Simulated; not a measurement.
## SbAs: relaxation of cell and atoms

Method: DFT, PBE, PAW with the program's default frozen-core files, scalar-relativistic.

Command: `dft run input.yaml --threads 1 --pin off --max-ram 3072MiB --backend cpu --events-out ev --progress --plain --runs-dir out` The run took about 160 s on 1 thread of a shared machine.

```yaml
crystal:
  lattice:
    - [4.3902530685, 0.0, 0.0]
    - [-2.1951265343, 3.8020706864, 0.0]
    - [0.0, 0.0, 7.1561125017]
  atoms:
    - { symbol: As, position: [0.3333333333, 0.6666666667, 0.0] }
    - { symbol: As, position: [0.6666666667, 0.3333333333, 0.5] }
    - { symbol: Sb, position: [0.3333333333, 0.6666666667, 0.376] }
    - { symbol: Sb, position: [0.6666666667, 0.3333333333, 0.876] }
kpoints:
  mp_grid: { grid: [9, 9, 5] }
scf:
  occupations: { method: fermi_dirac, width: 0.03 }
hamiltonian:
  xc: pbe
  pseudopotentials: { kind: paw }
output:
  forces: true
  stress: true
relax:
  f_tol: 0.005
  max_steps: 80
  cell: {}
```

Spin–orbit coupling is left out, though it moves levels of the heavy atoms by tenths of an eV or more.

The cell is built from the wurtzite type as a first guess.

The cutoff is 420 eV; energies and pressures of the walk include the program's estimate of the Pulay term.

Each frame lists the cell vectors (Å), then Cartesian positions (Å) and forces (eV/Å). Free energies count from the first step, -22679.8900 eV.

The walk took 14 evaluations in all; steps that aren't listed are left out.

Step 1: E = 0.0 meV, P = 9.06 GPa

```
cell 4.3903 0.0000 0.0000 -2.1951 3.8021 0.0000 0.0000 0.0000 7.1561
As    0.0000    2.5347    0.0000     0.000   0.000   0.212
As    2.1951    1.2674    3.5781     0.000   0.000   0.212
Sb    0.0000    2.5347    2.6907     0.000   0.000  -0.212
Sb    2.1951    1.2674    6.2688     0.000   0.000  -0.212
```

Step 2:

```
cell 4.6055 0.0000 0.0000 -2.3027 3.9885 0.0000 0.0000 0.0000 7.4615
As    0.0000    2.6590    0.0173
As    2.3027    1.3295    3.7481
Sb    0.0000    2.6590    2.7882
Sb    2.3027    1.3295    6.5190
```

Step 3: E = -540.4 meV, P = 0.19 GPa

```
cell 4.6715 0.0000 0.0000 -2.3357 4.0456 0.0000 0.0000 0.0000 7.3936
As    0.0000    2.6971   -0.0019     0.000   0.000   0.003
As    2.3357    1.3485    3.6948     0.000   0.000   0.003
Sb    0.0000    2.6971    2.7819     0.000   0.000  -0.004
Sb    2.3357    1.3485    6.4787     0.000   0.000  -0.004
```

Step 4: E = -608.5 meV, P = -1.69 GPa

```
cell 4.8638 0.0000 0.0000 -2.4319 4.2121 0.0000 0.0000 0.0000 7.0437
As    0.0000    2.8081   -0.0719     0.000   0.000   0.105
As    2.4319    1.4040    3.4500     0.000   0.000   0.105
Sb    0.0000    2.8081    2.7203     0.000   0.000  -0.105
Sb    2.4319    1.4040    6.2421     0.000   0.000  -0.105
```

Step 5: E = -668.3 meV, P = -2.57 GPa

```
cell 4.9762 0.0000 0.0000 -2.4881 4.3095 0.0000 0.0000 0.0000 6.6987
As    0.0000    2.8730   -0.1218     0.000   0.000   0.115
As    2.4881    1.4365    3.2276     0.000   0.000   0.115
Sb    0.0000    2.8730    2.6405     0.000   0.000  -0.115
Sb    2.4881    1.4365    5.9899     0.000   0.000  -0.115
```

Step 6: E = -742.2 meV, P = -1.96 GPa

```
cell 5.0135 0.0000 0.0000 -2.5068 4.3418 0.0000 0.0000 0.0000 6.3517
As    0.0000    2.8946   -0.1582     0.000   0.000  -0.032
As    2.5068    1.4473    3.0176     0.000   0.000  -0.032
Sb    0.0000    2.8946    2.5465     0.000   0.000   0.032
Sb    2.5068    1.4473    5.7223     0.000   0.000   0.032
```

Step 7: E = -759.3 meV, P = 1.75 GPa

```
cell 4.8562 0.0000 0.0000 -2.4281 4.2056 0.0000 0.0000 0.0000 6.2461
As    0.0000    2.8037   -0.1551     0.000   0.000  -0.218
As    2.4281    1.4019    2.9680     0.000   0.000  -0.218
Sb    0.0000    2.8037    2.5036     0.000   0.000   0.218
Sb    2.4281    1.4019    5.6267     0.000   0.000   0.218
```

Step 8: E = -738.9 meV, P = 0.59 GPa, step rejected

```
cell 4.8810 0.0000 0.0000 -2.4405 4.2271 0.0000 0.0000 0.0000 6.1071
As    0.0000    2.8180   -0.2414     0.000   0.000   0.340
As    2.4405    1.4090    2.8122     0.000   0.000   0.340
Sb    0.0000    2.8180    2.5377     0.000   0.000  -0.340
Sb    2.4405    1.4090    5.5912     0.000   0.000  -0.340
```

Step 9: E = -789.7 meV, P = 0.19 GPa

```
cell 4.9130 0.0000 0.0000 -2.4565 4.2548 0.0000 0.0000 0.0000 6.2422
As    0.0000    2.8365   -0.1781     0.000   0.000   0.012
As    2.4565    1.4183    2.9430     0.000   0.000   0.012
Sb    0.0000    2.8365    2.5251     0.000   0.000  -0.012
Sb    2.4565    1.4183    5.6462     0.000   0.000  -0.012
```

Step 11: E = -790.6 meV, P = 0.00 GPa

```
cell 4.9271 0.0000 0.0000 -2.4635 4.2670 0.0000 0.0000 0.0000 6.2231
As    0.0000    2.8446   -0.1799     0.000   0.000   0.000
As    2.4635    1.4223    2.9316     0.000   0.000   0.000
Sb    0.0000    2.8446    2.5198     0.000   0.000   0.000
Sb    2.4635    1.4223    5.6314     0.000   0.000   0.000
```

Step 12: E = -802.0 meV, P = 0.18 GPa (the cell of the step before, solved again on a basis chosen afresh, hence the jump)

```
cell 4.9271 0.0000 0.0000 -2.4635 4.2670 0.0000 0.0000 0.0000 6.2231
As    0.0000    2.8446   -0.1799     0.000   0.000   0.002
As    2.4635    1.4223    2.9316     0.000   0.000   0.002
Sb    0.0000    2.8446    2.5198     0.000   0.000  -0.002
Sb    2.4635    1.4223    5.6314     0.000   0.000  -0.002
```

**Question.** Give the energy and forces of step 2.

**Answer.** E = -514.2 meV, P = 0.99 GPa
```
As    0.0000    2.6590    0.0173     0.000   0.000  -0.021
As    2.3027    1.3295    3.7481     0.000   0.000  -0.021
Sb    0.0000    2.6590    2.7882     0.000   0.000   0.021
Sb    2.3027    1.3295    6.5190     0.000   0.000   0.021
```

**Question.** How does the relaxation end?

**Answer.** It converges, with a = 4.937 Å, b = 4.937 Å, c = 6.220 Å, α = 90.00°, β = 90.00°, γ = 120.00° (conventional cell, space group P6_3mc). The last solve (on a basis chosen afresh for the final cell, so its energy is not quite comparable) gives E = -802.4 meV, P = 0.02 GPa:
```
cell 4.9367 0.0000 0.0000 -2.4684 4.2753 0.0000 0.0000 0.0000 6.2200
As    0.0000    2.8502   -0.1804     0.000   0.000   0.001
As    2.4684    1.4251    2.9296     0.000   0.000   0.001
Sb    0.0000    2.8502    2.5191     0.000   0.000  -0.001
Sb    2.4684    1.4251    5.6291     0.000   0.000  -0.001
```
